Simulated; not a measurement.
# ScNb: from a trial structure to a relaxed crystal

All numbers below come from an electronic-structure code, DFT PBE, scalar-relativistic, plane waves, PAW. Cutoff 420 eV, Γ-centred k mesh, Gaussian smearing, no spin polarisation in the final step.

The start puts ScNb on the FeB structure type (Pnma, No. 62), with Sc in place of Fe, Nb in place of B, at a guessed volume.

```yaml
crystal:
  lattice:
    - [7.53420, 0.00000, 0.00000]
    - [0.00000, 4.03926, 0.00000]
    - [0.00000, 0.00000, 5.55707]
  atoms:
    - { symbol: Sc, position: [0.18000, 0.25000, 0.12500] }
    - { symbol: Sc, position: [0.82000, 0.75000, 0.87500] }
    - { symbol: Sc, position: [0.32000, 0.75000, 0.62500] }
    - { symbol: Sc, position: [0.68000, 0.25000, 0.37500] }
    - { symbol: Nb, position: [0.03600, 0.25000, 0.61000] }
    - { symbol: Nb, position: [0.96400, 0.75000, 0.39000] }
    - { symbol: Nb, position: [0.46400, 0.75000, 0.11000] }
    - { symbol: Nb, position: [0.53600, 0.25000, 0.89000] }
```

Cell and atoms relax at zero pressure; the relaxation can't lower the symmetry of the start. After a coarse first stage the cell is made exact in the group found at 0.06 Å.

The zero of energy is the elements' standard structures at the same level; no fitted shifts are applied.

(1) Which crystal results?

(2) What are its volume, energy, density and gap?

Results:

(1) It ends in Pmmn (No. 59). Conventional cell: a = 3.532 Å, b = 4.537 Å, c = 5.086 Å. Sc is coordinated by 4 Sc at 2.92 Å, 6 Nb at 3.01–3.18 Å, 2 Sc at 3.53 Å and 2 Nb at 3.73 Å; Nb is coordinated by 4 Nb at 2.89 Å, 6 Sc at 3.01–3.18 Å, 2 Nb at 3.53 Å and 2 Sc at 3.73 Å.

```cif
data_structure
_symmetry_space_group_name_H-M 'Pmmn:1'
_symmetry_Int_Tables_number 59
_cell_length_a 3.5317
_cell_length_b 4.5366
_cell_length_c 5.0857
_cell_angle_alpha 90.000
_cell_angle_beta 90.000
_cell_angle_gamma 90.000
_cell_volume 81.48
loop_
_atom_site_label
_atom_site_type_symbol
_atom_site_symmetry_multiplicity
_atom_site_Wyckoff_symbol
_atom_site_fract_x
_atom_site_fract_y
_atom_site_fract_z
_atom_site_occupancy
Sc1 Sc 2 a 0.00000 0.00000 0.55101 1
Nb1 Nb 2 b 0.00000 0.50000 0.96991 1
```

(2) The volume per atom is 20.37 Å³, the density is 5.62 g/cm³ and the energy over the elements is 0.17 eV/atom. The gap on the 14×10×10 mesh is 0 eV (a metal).

The final run used a 14×10×10 mesh on its 4-atom cell and 0.10 eV smearing. For metals, differences of a few meV/atom aren't resolved. A structure relaxed within its symmetry needn't be a true minimum.

Cost: 4 runs of about 9.7 core-minutes in all, on Arm Neoverse V2 (shared hosts).